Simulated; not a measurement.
An input:

```yaml
crystal:
  lattice:
    - [3.0412495522, 0.0, 0.0]
    - [0.0, 3.0412495522, 0.0]
    - [0.0, 0.0, 3.0412495522]
  atoms:
    - { symbol: Pd, position: [0.0, 0.0, 0.0], spin: 0.5 }
    - { symbol: Pd, position: [0.5, 0.5, 0.5], spin: -0.5 }
hamiltonian:
  xc: pbesol
  pseudopotentials:
    kind: paw
    paw:
      Pd: "pseudopotentials/Pd.paw"
basis:
  ecutwfc: 420
  fft_grid_basis: typed
kpoints:
  mp_grid: { grid: [12, 12, 12], shift: [0, 0, 0] }
magnetization:
  spin_polarized: true
scf:
  occupations: { method: fermi_dirac, width: 0.05 }
  lower_state_search: "off"
output:
  stress: true
  write_density: true
  write_potential: true
  elf: true
  volumetric_format: npy
```

Output

```
Warning: the record states the generating functional pbe (its physics header spells it `PBE`), which answers neither for hamiltonian.xc's functional nor for the pbesol family's — results may be inconsistent (PPs are generated against a specific XC)
Engine: dft, aarch64-unknown-linux-gnu
Pseudopotentials: kind: paw
Pseudopotential: Pd, paw, valence charge 18, recommended cutoff 420 eV (normal) 
Functional definition: PBEsol
  exchange = pbesol_x
  correlation = pbesol_c
Crystal: 2 atoms, lattice volume = 28.129 Å³
Basis set: ecut = 420 eV, 515 PW (Γ)
Bands: 23, of which v1, the nominal top of the filled ones, is band 18 counted from 1 (17 counted from 0)
Symmetry: 48 space group operations
Space group: Pm-3m (ITA 221), of the structure as read, at distance tolerance 3.0e-5 Å
Magnetic group: BNS 221.97 (UNI 1599), of the structure as read, at distance tolerance 3.0e-5 Å
k-points: 84 of 1728
Non-local potential: Pd, projectors of the file, l = 0: 2, l = 1: 2, l = 2: 2, l = 3: 1
PAW form: soft (Blöchl's): semilocal exchange-correlation on the pseudo side does not see the compensation charge
PAW frozen core: Pd, regenerated for the run's functional, and the local potential with it (the file was generated under x = pbe(κ = 0.804, μ = 0.2195149727645171), c = pbe(β = 0.06672455060314922))
PAW one-centre angular grid: Pd, 590 points (default); XC on 64 Gauss nodes
Initial density: superposition of atomic densities (chi_scale 0.1, normalization cell)
Starting moments: Σ|m| = 1 μB on 2 of 2 sites
Starting magnetic order: antiferromagnet; a translation exchanges its spin sublattices: spin-degenerate at every k-point
Initial wavefunctions: pseudopotential atomic-orbital guess
Functional: x = pbesol(κ = 0.804, μ = 0.12345679012345678), c = pbesol(β = 0.046)
SCF iter   1: F=—  HF=-13815.202309 eV  |F-HF|=—  |Δ(HF+E_count)|=         —  Δρ=8.82e-2 (↑8.82e-2 ↓8.82e-2)  dr2=7.42e0  dr2_m=2.12e-1  M=0.000 μB ∫|m|=0.225 μB  β_m=0.30  ethr=3.10e-3  ⟨swp⟩=5.6  Hψ=8074  notcnv=0
SCF iter   2: F=—  HF=-13813.864864 eV  |F-HF|=—  |Δ(HF+E_count)|=    1.34e0  Δρ=5.48e-2 (↑5.48e-2 ↓5.48e-2)  dr2=2.65e0  dr2_m=1.27e-1  M=0.000 μB ∫|m|=0.167 μB  β_m=0.30  ethr=3.10e-3  ⟨swp⟩=2.3  Hψ=3828  notcnv=0  defer=27
SCF iter   3: F=—  HF=-13813.133509 eV  |F-HF|=—  |Δ(HF+E_count)|=   7.31e-1  Δρ=2.21e-2 (↑2.21e-2 ↓2.21e-2)  dr2=7.92e-2  dr2_m=7.66e-2  M=0.000 μB ∫|m|=0.119 μB  β_m=0.30  ethr=3.10e-3  ⟨swp⟩=2.4  Hψ=3307  notcnv=0  defer=27
SCF iter   4: F=—  HF=-13813.141338 eV  |F-HF|=—  |Δ(HF+E_count)|=   7.83e-3  Δρ=1.33e-2 (↑1.33e-2 ↓1.33e-2)  dr2=2.72e-3  dr2_m=4.49e-2  M=0.000 μB ∫|m|=0.090 μB  β_m=0.30  ethr=2.20e-4  ⟨swp⟩=2.0  Hψ=4339  notcnv=0  defer=30
SCF iter   5: F=—  HF=-13813.147300 eV  |F-HF|=—  |Δ(HF+E_count)|=   5.96e-3  Δρ=1.01e-2 (↑1.01e-2 ↓1.01e-2)  dr2=1.65e-4  dr2_m=2.62e-2  M=0.000 μB ∫|m|=0.069 μB  β_m=0.30  ethr=7.55e-6  ⟨swp⟩=2.0  Hψ=2693  notcnv=0  defer=30
SCF iter   6: F=—  HF=-13813.151536 eV  |F-HF|=—  |Δ(HF+E_count)|=   4.24e-3  Δρ=7.69e-3 (↑7.69e-3 ↓7.69e-3)  dr2=1.29e-5  dr2_m=1.52e-2  M=0.000 μB ∫|m|=0.052 μB  β_m=0.30  ethr=4.57e-7  ⟨swp⟩=2.0  Hψ=3417  notcnv=0  defer=30
...
SCF 1 converged in 12 iterations: F = -13813.156029 eV  dr2 = 7.44e-10
SCF converged after 12 iterations
Magnetization: 0.0000 μB (18.0000 up, 18.0000 down)
Absolute magnetization: 0.0000 μB (∫|ρ↑−ρ↓|, with the PAW one-centre terms)
Spin contamination: 0.0000 ħ² per cell (⟨S²⟩ above its minimum at these occupations)
Per-site moments (μB) at R_I (Å): [(9.37026486045637e-7, 1.086442240724465), (-9.37026486045637e-7, 1.086442240724465)]
Free energy (F): -13813.156029 eV
Harris-Foulkes:  -13813.156029 eV  (|F-HF|=6.08e-10)
Internal energy: -13813.135197 eV  (E = F + TS)
E sigma→0 (E₀):  -13813.145613 eV
Entropy (-TS):   -0.020832 eV (-10.416 meV/atom)
Fermi energy:    20.929046 eV
--- Per-component energies (eV) ---
  E_band       = -236.800169
  E_kinetic    = 1029.951491
  E_local      = -3364.165807  (includes V_loc(G=0)·N_el)
  E_nonlocal   = 438.623847
  E_hartree    = 1371.198049
  E_xc         = -336.561385
  E_vxc        = -423.946543  (∫ρ·V_xc dr)
  E_paw        = -7369.953471  (= ΣΔE_a)
  E_vpaw       = -659.657637  (= ΣTr[D̂ρ^β])
  E_aug_tail   = 0.000426  (compensation charges beyond the density's cutoff)
  E_ewald      = -5582.833395
  E_core_change = 0.605048  (= ΣΔE_core)
  E_smearing   = -0.020832  (= −TS)
  E_closure    = -0.000000  (closes the sum)
  Σ components = -13813.156029   (vs F -13813.156029, Δ=0.00e0)
--- Stress (GPa, compression-positive) ---
        9.351194       0.000000       0.000000
        0.000000       9.351194      -0.000000
        0.000000      -0.000000       9.351194
  P = ⅓ Tr σ = 9.3512 GPa (93.512 kbar)
--- Band table (eV; the first three rows and the last of 168) ---
  k-point 0 ↑: bands = ["-63.2311", "-63.0995", "-29.0716", "-29.0716", "-29.0716", "-28.7034", "-28.7034", "-28.7034", "13.3399", "15.2476", "15.2476", "17.7388", "17.7388", "17.7388", "19.9126", "19.9126", "21.2012", "21.2012", "21.2012", "30.2836", "30.2836", "30.2836", "39.1675"]
  k-point 1 ↑: bands = ["-63.2285", "-63.1015", "-29.0703", "-29.0650", "-29.0650", "-28.7149", "-28.7094", "-28.7094", "13.4802", "15.3134", "15.3407", "17.7414", "17.7414", "17.7893", "19.8152", "19.9497", "21.0189", "21.0189", "21.1312", "29.5991", "30.6312", "30.6312", "39.0690"]
  k-point 2 ↑: bands = ["-63.2212", "-63.1073", "-29.0657", "-29.0459", "-29.0459", "-28.7474", "-28.7270", "-28.7270", "13.8886", "15.5081", "15.6014", "17.7572", "17.7572", "17.9387", "19.5343", "20.0578", "20.5529", "20.5529", "20.9289", "28.0352", "31.5887", "31.5887", "38.6941"]
  k-point 83 ↓: bands = ["-63.1518", "-63.1518", "-28.9505", "-28.9505", "-28.9505", "-28.9505", "-28.9505", "-28.9505", "17.0519", "17.0519", "17.0519", "17.0519", "17.0519", "17.0519", "20.2403", "20.2403", "20.2403", "20.2403", "30.0400", "30.0400", "30.7409", "30.7409", "30.7409"]
```

The PBEsol equation of state behind this (2 atoms in its input) took 3.1 s of wall time on 2 threads (processor not recorded). The program was a development build.
